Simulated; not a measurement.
# Two states of CaCrF$_{6}$

```xyz
8
Lattice="5.4044 0.0000 0.0000 2.7665 -4.6206 0.0000 0.0000 0.0000 13.3521" Properties=species:S:1:pos:R:3 pbc="T T T"
Cr    7.7593   -4.3491    0.5901
Ca    2.2986   -1.1366    2.8565
F     4.4726   -3.8980    4.0819
F     6.5825   -2.6337    4.3893
F     4.2370   -1.5581    4.4207
F     2.9978   -2.9910    1.4980
F     6.1376   -4.2726    1.7554
F     0.7276   -1.0557    1.7397
```

Level: PBE, with U_eff = 6.78 eV on Cr d (atomic projectors); 420 eV; 4×4×1 Γ-centred mesh; fermi-dirac occupations (width 0.1 eV); the program, fixed geometry.

State A: Cr1 up, F3 up, F4 up, F5 up (collinear spin). State B: Cr1 up, F3 down, F4 down, F5 down (collinear spin).

Problem. Compare the two self-consistent states.

Solution. They are level within 1 meV an atom.

```json
{"state": "A", "free energy (meV/atom)": "0.8", "largest moment in a small sphere (μB)": "2.78", "net moment (μB/cell)": "5.93", "gap on mesh (eV)": "0.30", "pressure (GPa)": "1.5", "largest force (eV/Å)": "3.51"}
{"state": "B", "free energy (meV/atom)": "0.0", "largest moment in a small sphere (μB)": "2.78", "net moment (μB/cell)": "2.00", "gap on mesh (eV)": "0.29", "pressure (GPa)": "1.5", "largest force (eV/Å)": "3.53"}
```

Origin: a slab in vacuum, so it need not be a known compound. Caveats: the exchange-correlation potential is rough where the density is thin; another magnetic order, which this cell may not hold, can open a gap; the k mesh is coarse if the cell is a metal; atoms or cell far from equilibrium; the gap is not wide against the smearing; stress is the mean over slab and vacuum.

Of two timed runs behind this (inputs of 8 atoms), the shorter needed 45 s of wall time and the longer 62 s, on one thread (processor not recorded). The program was a development build.
